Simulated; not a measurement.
CaB6-type ThB6

The computed numbers are results of PBE with spin–orbit coupling (two-component spinors) in a plane-wave PAW code at 420 eV, 8×8×8 k-mesh, Gaussian smearing of 0.05 eV; PAW files: the program's generated set soft_2.

```yaml
crystal:
  lattice:
    - [4.10889, 0.00000, 0.00000]
    - [0.00000, 4.10889, 0.00000]
    - [0.00000, 0.00000, 4.10889]
  atoms:
    - { symbol: Th, position: [0.00000, 0.00000, 0.00000] }
    - { symbol: B, position: [0.19746, 0.50000, 0.50000] }
    - { symbol: B, position: [0.80254, 0.50000, 0.50000] }
    - { symbol: B, position: [0.50000, 0.50000, 0.19746] }
    - { symbol: B, position: [0.50000, 0.50000, 0.80254] }
    - { symbol: B, position: [0.50000, 0.19746, 0.50000] }
    - { symbol: B, position: [0.50000, 0.80254, 0.50000] }
```

The start was a prototype's sites filled with these elements; the Crystallography Open Database holds the compound in this structure.

The cell has space group Pm-3m (read at 0.01 Å). In it the stress is 0.02, 0.02, 0.02, 0.00, 0.00, 0.00 GPa and the largest force component 0.001 eV/Å. Each change below starts from this cell, without further relaxation. Stress is in GPa, positive in compression, in the order xx, yy, zz, yz, xz, xy; energies are counted from the cell above and are free energies with the smearing's entropy, which match forces and stress in a metal.

**Question.** What happens when atom 5 (B) is moved by 0.20 Å along z?

**Answer.** The energy changes by 849.9 meV per cell, and the force on it along the shift is -9.073 eV/Å (−F/u = 45.37 eV/Å²). Stress: -0.94, -0.94, 9.02, 0.00, 0.00, 0.00.
| atom | Fx (eV/Å) | Fy | Fz |
| --- | --- | --- | --- |
| Th1 | 0.000 | 0.000 | 0.052 |
| B2 | 0.313 | 0.000 | 0.707 |
| B3 | -0.313 | 0.000 | 0.707 |
| B4 | 0.000 | 0.000 | 6.192 |
| B5 | 0.000 | 0.000 | -9.073 |
| B6 | 0.000 | 0.313 | 0.707 |
| B7 | 0.000 | -0.313 | 0.707 |
In a harmonic crystal the energy would rise by −½F·u = ½ × 45.37 × 0.20² eV = 907.3 meV, close to the run's value; the rest is anharmonic or numerical.

**Question.** A single strain component, atoms carried along, gave the stress 0.04, 0.15, 0.15, -2.77, 0.00, 0.00. Which component, and about how large?

**Answer.** An engineering strain of 2 % in yz; the energy changes by 12.1 meV per cell.

Cost: 3 timed runs behind this (inputs of 7 atoms) took 35 to 44 s of wall time each, on 8 threads (processor not recorded). The program was a development build.
